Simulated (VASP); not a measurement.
# BN in VASP: a series of runs

Runs on BN. Level: PBE+D3(BJ). Tasks: single point.

Everything below comes from runs of VASP 6.6.1. Logs are shortened: lines on timing, memory, paths and dates and some standing lists are left out, and cuts for length are marked.

## (1) The structure

The cell holds a slab with vacuum, 2 atoms: a = 2.508 Å, b = 2.508 Å, c = 28.000 Å, α = 90.00°, β = 90.00°, γ = 120.00°.

The cell was built by a generator and needn't be a form met in nature.

## (2) Single point, PBE+D3(BJ)

The input, INCAR:

```
ALGO     = Normal         # electronic algorithm
DIPOL    = 0.5 0.5 0.500
EDIFF    = 1E-7           # SCF threshold, eV
ENCUT    = 520            # plane-wave cutoff, eV
GGA      = PE             # functional
IDIPOL   = 3            
ISIF     = 2              # what is computed and relaxed
ISMEAR   = 0              # smearing method
IVDW     = 12             # dispersion correction
LASPH    = T              # aspherical terms in the spheres
LCHARG   = F              # write CHGCAR
LDIPOL   = T            
LREAL    = F              # projectors in reciprocal space
LWAVE    = F              # write WAVECAR
NBANDS   = 11             # bands
NELM     = 100            # most SCF steps
PREC     = Accurate       # precision mode
SIGMA    = 0.1            # smearing width, eV
```

The input, KPOINTS:

```
k-points
0
Gamma
  9 9 1
```

The input, POSCAR:

```
BN
1.0
    2.5081781932      0.0000000000      0.0000000000
   -1.2540890966      2.1721460325      0.0000000000
    0.0000000000      0.0000000000     28.0000000000
B N
1 1
Direct
    0.3333333333      0.6666666667      0.5000000145
    0.6666666667      0.3333333333      0.4999999855
```

Potentials or basis: VASP PAW PBE potentials, release 64 (B, N).

Started as:

```console
$ cat potpaw_PBE.64/B/POTCAR potpaw_PBE.64/N/POTCAR > POTCAR
$ mpirun -np 1 vasp_std > vasp.out
```

OUTCAR:

```text
EDIFF = 1E-7
   ENCUT = 520
   GGA = PE
   ISIF = 2
   ISMEAR = 0
   IVDW = 12
   LASPH = T
   LREAL = F
   NELM = 100
   PREC = Accurate
 IVDW          = 12

 ion  position               nearest neighbor table
   1  0.333  0.667  0.500-   2 1.45   2 1.45   2 1.45
   2  0.667  0.333  0.500-   1 1.45   1 1.45   1 1.45

  LATTYP: Found a hexagonal cell.
 ALAT       =     2.5081781932
 C/A-ratio  =    11.1634811577

  Lattice vectors:

 A1 = (   2.5081781932,   0.0000000000,   0.0000000000)
 A2 = (  -1.2540890966,   2.1721460325,   0.0000000000)
 A3 = (   0.0000000000,   0.0000000000,  28.0000000000)

Analysis of symmetry for initial positions (statically):
=====================================================================
 Subroutine PRICEL returns:
 Original cell was already a primitive cell.

 Routine SETGRP: Setting up the symmetry group for a
 hexagonal supercell.

 Subroutine GETGRP returns: Found 12 space group operations
 (whereof 12 operations were pure point group operations)
 out of a pool of 24 trial point group operations.

The static configuration has the point symmetry D_3h.

Analysis of symmetry for dynamics (positions and initial velocities):
=====================================================================
 Subroutine PRICEL returns:
 Original cell was already a primitive cell.

 Routine SETGRP: Setting up the symmetry group for a
 hexagonal supercell.

 Subroutine GETGRP returns: Found 12 space group operations
 (whereof 12 operations were pure point group operations)
 out of a pool of 24 trial point group operations.

The dynamic configuration has the point symmetry D_3h.

 Subroutine INISYM returns: Found 12 space group operations
 (whereof 12 operations are pure point group operations),
 and found     1 'primitive' translations

----------------------------------------------------------------------------------------

                                     Primitive cell

  volume of cell :     152.5476

  direct lattice vectors                    reciprocal lattice vectors
     2.508178193  0.000000000  0.000000000     0.398695756  0.230187102  0.000000000
    -1.254089097  2.172146033  0.000000000     0.000000000  0.460374204  0.000000000
     0.000000000  0.000000000 28.000000000     0.000000000  0.000000000  0.035714286

  length of vectors
     2.508178193  2.508178193 28.000000000     0.460374204  0.460374204  0.035714286

  position of ions in fractional coordinates (direct lattice)
     0.333333333  0.666666667  0.500000015
     0.666666667  0.333333333  0.499999985
[... 81 lines left out ...]
   IALGO  =     38    algorithm
   IMIX   =      4    mixing-type and parameters
     AMIX     =   0.40;   BMIX     =  1.00
     AMIX_MAG =   1.60;   BMIX_MAG =  1.00
  volume/ion in A,a.u.               =      76.27       514.72
  Fermi-wavevector in a.u.,A,eV,Ry     =   0.612778  1.157982  5.108942  0.375497
  Thomas-Fermi vector in A             =   1.669189
   LORBIT       =      0    0 simple, 1 ext, 2 COOP (PROOUT), +10 PAW based schemes
   GGA     = PE    functional components
   LHFCALC =     F    Hartree Fock is set to
   AEXX    =    0.0000 exact exchange contribution
   IVDW    =    12    specifies the selected vdW correction
   LEPSILON=     F    determine dielectric tensor
   LRPA    =     F    only Hartree local field effects (RPA)
 non-spin polarized calculation
 Gauss-broadening in eV      SIGMA  =   0.10
  energy-cutoff  :      520.00
  volume of cell :      152.55
 maximum number of plane-waves:      4161
 NGX is ok and might be reduce to    20
   NGX =  9   NGY =  9   NGZ =105

 dipolmoment           0.000000      0.000000     -0.000000 electrons x Angstroem

 number of electron       7.9999999 magnetization

 dipolmoment           0.000000      0.000000      0.000001 electrons x Angstroem

 Free energy of the ion-electron system (eV)
  ---------------------------------------------------
  ext. energy  EPLUGINS =         0.00000000
  ---------------------------------------------------
  free energy    TOTEN  =       -17.60020701 eV

  energy without entropy =      -17.60020701  energy(sigma->0) =      -17.60020701

 E-fermi :  -4.4204     XC(G=0):  -1.5135

 val. band max:       -4.8521257931   @ k =   0.3333   0.3333   0.0000
 cond. band min:      -0.1776427654   @ k =   0.3333   0.3333   0.0000
 fundamental gap:      4.6744830277
 Fermi energy:        -4.4204368697

 k-point     1 :       0.0000    0.0000    0.0000
  band No.  band energies     occupation
      1     -22.4940      2.00000
      2     -10.0761      2.00000
      3      -6.1991      2.00000
      4      -6.1991      2.00000
      5      -0.1638      0.00000
      6       0.7252      0.00000
      7       1.0029      0.00000
      8       1.3810      0.00000
      9       1.5984      0.00000
     10       2.3733      0.00000
     11       2.6726      0.00000
[... 141 lines left out ...]
 k-point    12 :       0.3333    0.3333    0.0000
  band No.  band energies     occupation
      1     -18.8451      2.00000
      2     -12.7366      2.00000
      3     -12.0129      2.00000
      4      -4.8521      2.00000
      5      -0.1776      0.00000
      6       7.5058      0.00000
      7       8.4653      0.00000
      8       9.7502      0.00000
      9      10.2826      0.00000
     10      11.0694      0.00000
     11      11.4006      0.00000

------------------------ aborting loop because EDIFF is reached ----------------------------------------

 vacuum level on the upper side and lower side of the slab       (xc-potential included)        -0.012        -0.012

 Edisp (eV)   -0.15421

 E8    (eV) :    -0.0495

  FORCE on cell =-STRESS in cart. coord.  units (eV):
  Direction    XX          YY          ZZ          XY          YZ          ZX
  --------------------------------------------------------------------------------------
  -------------------------------------------------------------------------------------
  Total       0.04921     0.04921    -0.01852     0.00000    -0.00000     0.00000
  in kB       0.51683     0.51683    -0.19453     0.00000    -0.00000     0.00000
  external pressure =        0.28 kB  Pullay stress =        0.00 kB

 VOLUME and BASIS-vectors are now :
 -----------------------------------------------------------------------------
  energy-cutoff  :      520.00
  volume of cell :      152.55
      direct lattice vectors                 reciprocal lattice vectors
     2.508178193  0.000000000  0.000000000     0.398695756  0.230187102  0.000000000
    -1.254089097  2.172146033  0.000000000     0.000000000  0.460374204  0.000000000
     0.000000000  0.000000000 28.000000000     0.000000000  0.000000000  0.035714286

 POSITION                                       TOTAL-FORCE (eV/Angst)
 -----------------------------------------------------------------------------------
     -0.00000      1.44810     14.00000        -0.000000      0.000000      0.000000
      1.25409      0.72405     14.00000         0.000000      0.000000      0.000000
 -----------------------------------------------------------------------------------
    total drift:                               -0.000000      0.000000      0.000321

  FREE ENERGIE OF THE ION-ELECTRON SYSTEM (eV)
  ---------------------------------------------------
  free  energy   TOTEN  =       -17.7544210460 eV

  energy  without entropy=      -17.7544210460  energy(sigma->0) =      -17.75442105

 vacuum level on the upper side and lower side of the slab         0.943         0.943
```

OSZICAR:

```text
N       E                     dE             d eps       ncg     rms          rms(c)
DAV:   1     0.585970210294E+02    0.58597E+02   -0.32198E+03   296   0.508E+02
DAV:   2    -0.130019007425E+02   -0.71599E+02   -0.60649E+02   383   0.108E+02
DAV:   3    -0.194617202406E+02   -0.64598E+01   -0.64536E+01   383   0.461E+01
[... 15 lines left out ...]
DAV:  19    -0.176002033857E+02   -0.43333E-05   -0.30865E-08   324   0.862E-04    0.580E-04
DAV:  20    -0.176002064445E+02   -0.30588E-05   -0.39683E-08   291   0.797E-04    0.150E-04
DAV:  21    -0.176002068037E+02   -0.35918E-06   -0.20009E-09   338   0.201E-04    0.159E-04
DAV:  22    -0.176002070007E+02   -0.19704E-06   -0.22222E-09   316   0.215E-04    0.313E-05
DAV:  23    -0.176002070123E+02   -0.11522E-07   -0.21665E-11   369   0.394E-05
   1 F= -.17754421E+02 E0= -.17754421E+02  d E =-.112373E-10
```

stdout:

```text
POSCAR found type information on POSCAR B N
 POSCAR found :  2 types and       2 ions
 scaLAPACK will be used
 LDA part: xc-table for (Slater+PW92), standard interpolation
 POSCAR, INCAR and KPOINTS ok, starting setup
 FFT: planning ... GRIDC
 FFT: planning ... GRID_SOFT
 FFT: planning ... GRID
 WAVECAR not read
 entering main loop
```

Run time: 41 s. Hardware: 1 thread of Intel Xeon Platinum 8259CL at 2.50GHz (Skylake/Cascade Lake), shared host; peak memory 0.27 GiB.

What came out:

| Property | Result |
| --- | --- |
| Free energy | -17.7544 eV |
| Band gap on the k mesh | 4.67 eV, direct |
| Dispersion energy per atom | -0.077 eV |

## (3) Single point, PBE+D3(BJ)

This run uses another cell than the first one, of 83.89 Å³/atom, 1.100 times its volume.

The input, INCAR:

```
SYSTEM = BN
ALGO     = Normal         ! electronic algorithm
DIPOL    = 0.5 0.5 0.500
EDIFF    = 1E-6           ! SCF threshold, eV
ENCUT    = 520            ! plane-wave cutoff, eV
GGA      = PE             ! functional
IDIPOL   = 3            
ISIF     = 2              ! what is computed and relaxed
ISMEAR   = 0              ! smearing method
IVDW     = 12             ! dispersion correction
LASPH    = .True.         ! aspherical terms in the spheres
LCHARG   = .True.         ! write CHGCAR
LDIPOL   = .True.       
LELF     = .True.         ! ELF
LREAL    = .False.        ! projectors in reciprocal space
LVACPOTAV= .True.       
LVHAR    = .True.       
LWAVE    = .False.        ! write WAVECAR
NBANDS   = 11             ! bands
NELM     = 100            ! most SCF steps
PREC     = Accurate       ! precision mode
SIGMA    = 0.1            ! smearing width, eV
```

The input, KPOINTS:

```
k-points
0
Gamma
  9 9 1
  0 0 0
```

The input, POSCAR:

```
BN
1.0
    2.6304372260      0.0000000000      0.0000000000
   -1.3152186130      2.2780254608      0.0000000000
    0.0000000000      0.0000000000     28.0000000000
B N
1 1
Direct
    0.3333333333      0.6666666667      0.5055357143
    0.6666666667      0.3333333333      0.4944642857
```

Potentials or basis: VASP PAW PBE potentials, release 64 (B, N).

Started as:

```console
$ cat potpaw_PBE.64/B/POTCAR potpaw_PBE.64/N/POTCAR > POTCAR
$ mpirun -np 1 vasp_std > vasp.out
```

OUTCAR:

```text
SYSTEM = BN
   EDIFF = 1E-6
   ENCUT = 520
   GGA = PE
   ISIF = 2
   ISMEAR = 0
   IVDW = 12
   LASPH = .True.
   LREAL = .False.
   NELM = 100
   PREC = Accurate
 IVDW          = 12

 ion  position               nearest neighbor table
   1  0.333  0.667  0.506-   2 1.55   2 1.55   2 1.55
   2  0.667  0.333  0.494-   1 1.55   1 1.55   1 1.55

  LATTYP: Found a hexagonal cell.
 ALAT       =     2.6304372260
 C/A-ratio  =    10.6446182115

  Lattice vectors:

 A1 = (   2.6304372260,   0.0000000000,   0.0000000000)
 A2 = (  -1.3152186130,   2.2780254608,   0.0000000000)
 A3 = (   0.0000000000,   0.0000000000,  28.0000000000)

Analysis of symmetry for initial positions (statically):
=====================================================================
 Subroutine PRICEL returns:
 Original cell was already a primitive cell.

 Routine SETGRP: Setting up the symmetry group for a
 hexagonal supercell.

 Subroutine GETGRP returns: Found  6 space group operations
 (whereof  6 operations were pure point group operations)
 out of a pool of 24 trial point group operations.

The static configuration has the point symmetry C_3v.

Analysis of symmetry for dynamics (positions and initial velocities):
=====================================================================
 Subroutine PRICEL returns:
 Original cell was already a primitive cell.

 Routine SETGRP: Setting up the symmetry group for a
 hexagonal supercell.

 Subroutine GETGRP returns: Found  6 space group operations
 (whereof  6 operations were pure point group operations)
 out of a pool of 24 trial point group operations.

The dynamic configuration has the point symmetry C_3v.

 Subroutine INISYM returns: Found  6 space group operations
 (whereof  6 operations are pure point group operations),
 and found     1 'primitive' translations

----------------------------------------------------------------------------------------

[... 110 lines left out ...]
 non-spin polarized calculation
 Gauss-broadening in eV      SIGMA  =   0.10
  energy-cutoff  :      520.00
  volume of cell :      167.78
 maximum number of plane-waves:      4599
 NGX is ok and might be reduce to    20
   NGX =  9   NGY =  9   NGZ =105

 dipolmoment           0.000000      0.000000      0.000000 electrons x Angstroem

 number of electron       8.0000000 magnetization

 dipolmoment           0.000000      0.000000     -0.066359 electrons x Angstroem

 Free energy of the ion-electron system (eV)
  ---------------------------------------------------
  ext. energy  EPLUGINS =         0.00000000
  ---------------------------------------------------
  free energy    TOTEN  =       -16.67360780 eV

  energy without entropy =      -16.67360780  energy(sigma->0) =      -16.67360780

 E-fermi :  -4.7536     XC(G=0):  -1.5404

 val. band max:       -5.2098829052   @ k =   0.3333   0.3333   0.0000
 cond. band min:      -1.4625898959   @ k =   0.0000   0.0000   0.0000
 fundamental gap:      3.7472930092
 Fermi energy:        -4.7535583502

 k-point     1 :       0.0000    0.0000    0.0000
  band No.  band energies     occupation
      1     -21.7334      2.00000
      2      -9.6085      2.00000
      3      -6.0398      2.00000
      4      -6.0398      2.00000
      5      -1.4626      0.00000
      6       0.0199      0.00000
      7       0.5541      0.00000
      8       1.3482      0.00000
      9       1.7596      0.00000
     10       2.3409      0.00000
     11       2.5574      0.00000
[... 141 lines left out ...]
 k-point    12 :       0.3333    0.3333    0.0000
  band No.  band energies     occupation
      1     -18.5336      2.00000
      2     -11.8174      2.00000
      3     -11.7258      2.00000
      4      -5.2099      2.00000
      5      -1.3855      0.00000
      6       5.3318      0.00000
      7       7.8085      0.00000
      8       8.0442      0.00000
      9       9.2756      0.00000
     10       9.4131      0.00000
     11       9.6847      0.00000

------------------------ aborting loop because EDIFF is reached ----------------------------------------

 Edisp (eV)   -0.13955

 E8    (eV) :    -0.0448

  FORCE on cell =-STRESS in cart. coord.  units (eV):
  Direction    XX          YY          ZZ          XY          YZ          ZX
  --------------------------------------------------------------------------------------
  -------------------------------------------------------------------------------------
  Total      -4.85272    -4.85272    -1.38761     0.00000     0.00000     0.00000
  in kB     -46.33945   -46.33945   -13.25056     0.00000     0.00000     0.00000
  external pressure =      -35.31 kB  Pullay stress =        0.00 kB

 VOLUME and BASIS-vectors are now :
 -----------------------------------------------------------------------------
  energy-cutoff  :      520.00
  volume of cell :      167.78
      direct lattice vectors                 reciprocal lattice vectors
     2.630437226  0.000000000  0.000000000     0.380164936  0.219488328  0.000000000
    -1.315218613  2.278025461  0.000000000     0.000000000  0.438976656  0.000000000
     0.000000000  0.000000000 28.000000000     0.000000000  0.000000000  0.035714286

 POSITION                                       TOTAL-FORCE (eV/Angst)
 -----------------------------------------------------------------------------------
     -0.00000      1.51868     14.15500        -0.000000      0.000000     -4.431145
      1.31522      0.75934     13.84500         0.000000     -0.000000      4.431145
 -----------------------------------------------------------------------------------
    total drift:                                0.000000     -0.000000     -0.000251

  FREE ENERGIE OF THE ION-ELECTRON SYSTEM (eV)
  ---------------------------------------------------
  free  energy   TOTEN  =       -16.8131605859 eV

  energy  without entropy=      -16.8131605859  energy(sigma->0) =      -16.81316059

 vacuum level on the upper side and lower side of the slab        -0.086         1.919
```

OSZICAR:

```text
N       E                     dE             d eps       ncg     rms          rms(c)
DAV:   1     0.667227120559E+02    0.66723E+02   -0.27529E+03   264   0.491E+02
DAV:   2    -0.106646263491E+02   -0.77387E+02   -0.64321E+02   426   0.104E+02
DAV:   3    -0.180465242549E+02   -0.73819E+01   -0.73767E+01   356   0.503E+01
[... 13 lines left out ...]
DAV:  17    -0.166735784585E+02   -0.54985E-04   -0.45467E-06   322   0.668E-03    0.111E-03
DAV:  18    -0.166735949236E+02   -0.16465E-04   -0.70798E-07   334   0.277E-03    0.569E-04
DAV:  19    -0.166736032877E+02   -0.83641E-05   -0.25279E-07   308   0.190E-03    0.450E-04
DAV:  20    -0.166736073543E+02   -0.40666E-05   -0.57476E-08   331   0.114E-03    0.199E-04
DAV:  21    -0.166736078006E+02   -0.44631E-06   -0.29537E-09   356   0.306E-04
   1 F= -.16813161E+02 E0= -.16813161E+02  d E =-.126056E-11
```

Run time: 44 s. Hardware: 1 thread of Intel Xeon Platinum 8259CL at 2.50GHz (Skylake/Cascade Lake), shared host; peak memory 0.28 GiB.

What came out:

```
Free energy                            : -16.8132 eV
Largest force                          : 4.431 eV/Å
Band gap on the k mesh                 : 3.75 eV, indirect (least direct gap 3.82 eV)
Dispersion energy per atom             : -0.070 eV
Ionisation potential of the upper face : 5.12 eV
```

Forces in eV/Å, atoms in the order of the input:
```
B    0.000  0.000 -4.431
N    0.000  0.000  4.431
```
